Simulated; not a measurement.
**How InCl answers to pressure**

```yaml
crystal:
  lattice:
    - [0.00000, 3.57207, 3.57207]
    - [3.57207, 0.00000, 3.57207]
    - [3.57207, 3.57207, 0.00000]
  atoms:
    - { symbol: In, position: [0.00000, 0.00000, 0.00000] }
    - { symbol: Cl, position: [0.25000, 0.25000, 0.25000] }
```

Conventional cell: a = 7.144 Å, b = 7.144 Å, c = 7.144 Å, α = 90.00°, β = 90.00°, γ = 90.00°. In (atom 1) is surrounded by 4 Cl at 3.09 Å. Cl (atom 2) has 4 In at 3.09 Å as nearest neighbours.

The structure comes from a relaxation in the same program, started in the zincblende type, and has space group F-43m. Whether it is a known phase or the ground state wasn't checked.

Spin–orbit coupling is left out, though it moves levels of the heavy atoms by tenths of an eV or more.

Theory: DFT, PBE, all-electron LAPW, scalar-relativistic.

Sampling and basis: a Γ-centred 10×10×10 k mesh, Fermi–Dirac smearing of 0.05 eV, basis error target 0.25 meV/atom, no spin polarisation.

The cell is scaled evenly with fractional coordinates held. Semilocal gaps are too small, but their slopes carry over better.

```json
{"V/V(cell)": "0.9405", "P (GPa)": "0.91", "gap on the k mesh (eV)": "2.314"}
{"V/V(cell)": "0.9800", "P (GPa)": "0.28", "gap on the k mesh (eV)": "2.443"}
{"V/V(cell)": "1.0000", "P (GPa)": "0.01", "gap on the k mesh (eV)": "2.502"}
{"V/V(cell)": "1.0200", "P (GPa)": "-0.23", "gap on the k mesh (eV)": "2.558"}
```

Q: From the rows at 0.9800 and 1.0200, what is the bulk modulus at the cell's volume?

A: B = −ΔP/Δln V = −[(-0.23) − (0.28)]/0.04001 = 12.7 GPa.

Q: What are the gap's volume deformation potential and pressure coefficient?

A: dEg/dln V = (2.558 − 2.443)/0.04001 = 2.87 eV, and dEg/dP = −(dEg/dln V)/B = -226 meV/GPa: pressure narrows the gap.

Q: Predict the row at V/V(cell) = 1.0600. How far is a linear estimate of P off?

A: P = -0.64 GPa, gap 2.657 eV. The linear estimate P(cell) − B ln(V/V(cell)) = -0.73 GPa misses by 0.09 GPa, since the modulus falls on expansion.

Time and hardware: 5 timed runs behind this (inputs of 2 atoms) needed 13 to 23 s of wall time each (median 16 s), on one thread (processor not recorded). Launch command: `dft run input.yaml --threads 1 --pin off --max-ram 2048MiB --backend cpu --events-out ev --progress --plain --runs-dir out`. The program was a development build.
